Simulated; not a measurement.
# Quasiparticle levels of HgF2 (Fm-3m)

All numbers below come from an electronic-structure code-dev, G0W0@PBE, plasmon-pole screening, all-electron datasets in plane waves (scalar-relativistic, Gaussian nuclei).

The input was:

```yaml
crystal:
  lattice:
    - [0.0, 2.75, 2.75]
    - [2.75, 0.0, 2.75]
    - [2.75, 2.75, 0.0]
  atoms:
    - { symbol: Hg, position: [0.0, 0.0, 0.0] }
    - { symbol: F, position: [0.25, 0.25, 0.25] }
    - { symbol: F, position: [0.75, 0.75, 0.75] }
basis:
  precision: f64
  xc_grid: 2
kpoints:
  mp_grid: { grid: [4, 4, 4], shift: [0, 0, 0] }
hamiltonian:
  xc: pbe
  dispersion: none
  pseudopotentials: { kind: all_electron, nuclear_model: gaussian }
magnetization:
  spin_polarized: false
scf:
  lower_state_search: "off"
  max_iter: 200
  occupations: { method: fixed }
  convergence: { dr2_threshold: "1e-10 eV" }
output: {}
gw:
  n_empty_bands: 268
  ecut_chi: 200
  ecutfock_ratio: 1
  qp_bands: [v11, c2]
  plasmon_pole_fit_frequency: 29.36
```

Linearised quasiparticle energies, zero at the top filled Kohn-Sham level among these points. VB is the top filled band, CB the lowest empty one. The wave cutoff came out at 3630 eV.

```tsv
k	band	ε_KS (eV)	Σx − Vxc (eV)	Σc (eV)	Z	ε_QP (eV)
Γ	VB	0.00	-6.63	5.01	0.79	-1.29
Γ	CB	0.94	4.21	-3.53	0.85	1.52
Γ	VB-3	-1.59	-7.28	6.03	0.75	-2.53
Γ	VB-6	-3.33	-6.70	4.11	0.84	-5.51
Γ	VB-8	-5.32	-7.92	5.57	0.79	-7.16
Γ	CB+1	11.88	5.43	-4.71	0.91	12.53
```

The gap (direct at Γ) opens from 0.94 eV to 2.80 eV.

Electronic (ion-clamped) dielectric constant on this mesh, from the head of the inverse dielectric matrix: 3.9.

The cell is a model at fixed atoms and needn't be the relaxed known crystal. Spin-orbit coupling is left out. The mesh is coarse, so these are values at the stated settings, not converged ones. Band sums or response are cut, so the gap isn't at its basis limit. Filled d shells converge slowest.
